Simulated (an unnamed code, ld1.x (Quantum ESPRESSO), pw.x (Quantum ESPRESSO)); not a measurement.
tungsten (W): does the TM potential hold in the solid?

ld1.x (Quantum ESPRESSO) 7.5 input, shortened:

```
&input
   title='W', zed=74., rel=1, dft='PBE', iswitch=3,
   config='[Xe] 4f14 5d4 6s2 6p0'
 /
 &inputp
   pseudotype=2, tm=.true., lloc=0,
   nlcc=.true., new_core_ps=.true., rcore=2.15
 /
3
6P  2  1   0.00   0.00  3.40  3.40  0.0
5D  3  2   4.00   0.00  2.20  2.20  0.0
6S  1  0   2.00   0.00  2.35  2.35  0.0
 &test
   configts(1)='5d4 6s2 6p0'
 /
```

Crystal test: diamond W in pw.x 7.5, no spin, 8³ k-points, Fermi–Dirac smearing 0.01 Ry, cutoffs 50/200 Ry. The reference is all-electron LAPW (unnamed code) with the same functional, mesh and smearing; V0 and B0 come from Birch–Murnaghan fits to the pressures at five volumes. Errors are pseudo minus all-electron; Δ is the rms difference of the E(V) curves that follow from these fits, minima aligned, over ±6 % about the mean V0. Mesh and smearing are coarse, so the numbers serve the comparison and aren't converged zero-temperature values; the lattice is a test structure that the element need not adopt.

```
V (Å³/atom)  P all-electron (GPa)  P pseudo (GPa)
     23.598                  6.65            9.23
     24.219                  3.09            5.50
     24.840                 -0.08            2.19
     25.461                 -2.88           -0.76
     26.082                 -5.37           -3.39
```

All-electron: a0 = 5.834 Å (V0 = 24.82 Å³/atom), B0 = 119.3 GPa.

Pseudopotential: mean pressure error (GPa): +2.27; a0 (Å): 5.871; a0 error (%): +0.63; B0 error (%): -2.1; Δ (meV/atom): 12.1. The largest radius (3.40 bohr) exceeds half the bond length (2.39 bohr), so the spheres overlap, which is one possible source of error among others. This is a poor potential for the solid.

**Question.** At the middle volume, how do free energy and pressure move when the wave cutoff is lowered (ecutrho kept at four times it)?

**Answer.**

```json
{"cutoff (Ry)": "22", "shift of F (meV/atom)": "+833.0", "shift of P (GPa)": "-24.54"}
{"cutoff (Ry)": "30", "shift of F (meV/atom)": "+48.4", "shift of P (GPa)": "-2.66"}
{"cutoff (Ry)": "40", "shift of F (meV/atom)": "+2.9", "shift of P (GPa)": "+0.06"}
```

The run at the middle volume (29 k-points, 11 iterations) took about 7.2 s on one core of a shared host (Intel(R) Xeon(R) 6975P-C, 192 threads, 1488 GiB, load 78).
